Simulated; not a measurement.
# TaSeS: the cost of one run

Method: DFT PBE, scalar-relativistic, plane waves, PAW.

2 further runs of the same task are left out: 1 that didn't finish, 1 set aside as unsound or not needed. Runs told in other sessions of the task aren't counted.

## Step 1: The structure to begin with

It takes space group P3m1 (No. 156, trigonal). Conventional cell: a = 3.406 Å, b = 3.406 Å, c = 30.399 Å, α = 90.00°, β = 90.00°, γ = 120.00°. Around Ta (site symmetry 3m) lie 3 S at 2.48 Å and 3 Se at 2.62 Å. Around Se (site symmetry 3m) lie 3 Ta at 2.62 Å. S (site symmetry 3m) has 3 Ta at 2.48 Å in its first shell of neighbours.

Structure file:

```
CELL_PARAMETERS angstrom
3.40641 0.00000 0.00000
-1.70321 2.95004 0.00000
0.00000 0.00000 30.39889
ATOMIC_POSITIONS crystal
Ta 0.00000 0.00000 0.29305
Se 0.66667 0.33333 0.34980
S 0.66667 0.33333 0.24346
```

The start is the relaxed end of an invented cell (made as: Janus sheet of the TaS2 type), taken up again for a closer look.

Only a and b are periodic; c spans vacuum, so the box's volume, pressure and space group aren't properties of the sheet.

## Step 2: The guess as it stands, on a coarse mesh

input.yaml reads:

```yaml
crystal:
  lattice:
    - [3.406411, 0.0, 0.0]
    - [-1.703206, 2.950039, 0.0]
    - [0.0, 0.0, 30.398889]
  atoms:
    - { symbol: Ta, position: [0.0, 0.0, 0.293051] }
    - { symbol: Se, position: [0.666667, 0.333333, 0.3498] }
    - { symbol: S, position: [0.666667, 0.333333, 0.243462] }
  periodic: [true, true, false]
basis:
  ecutwfc: 420
kpoints:
  mp_grid: { grid: [6, 6, 1] }
hamiltonian:
  xc: pbe
scf:
  occupations: { method: gaussian, width: 0.1 }
  lower_state_search: "off"
output:
  forces: true
  stress: true
  eigenvalues: true
```

On the command line:

```sh
> dft run input.yaml --threads 1 --pin off --max-ram 3072MiB --backend cpu --events-out ev --progress --plain --runs-dir out
```

What time and memory should one allow on 1 thread of Arm Neoverse V2, shared host?

About 4.8 s, with a peak of 0.43 GiB.
